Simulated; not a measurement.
Input and command of a plane-wave DFT calculation:

```yaml
crystal:
  lattice:
    - [4.6752112438, 0.0, 0.0]
    - [-2.3376056219, 4.0488517052, 0.0]
    - [0.0, 0.0, 3.3527056101]
  atoms:
    - { symbol: "Y", position: [0.0, 0.0, 0.0] }
    - { symbol: Sc, position: [0.3333333333, 0.6666666667, 0.4783] }
    - { symbol: Sc, position: [0.6666666667, 0.3333333333, 0.5217] }
basis:
  ecutwfc: 420
kpoints:
  mp_grid: { grid: [6, 6, 6] }
hamiltonian:
  xc: pbe
scf:
  occupations: { method: gaussian, width: 0.1 }
  lower_state_search: "off"
output:
  forces: true
  stress: true
  eigenvalues: true
```

```bash
dft run input.yaml --threads 1 --pin off --max-ram 2560MiB --backend cpu --events-out ev --progress --plain --runs-dir out
```

Processor: Arm Neoverse V1, 1 thread, on a host shared with other jobs.

Q: How long does it run, and how much memory does it take?

A: About 3 s on 1 thread of Arm Neoverse V1 (shared host), peak memory 0.34 GiB. It solves 21 bands at 34 k points (the mesh reduced by the symmetry that the task leaves, which can be less than the crystal's) with about 1277 plane waves, in 6 SCF iterations.
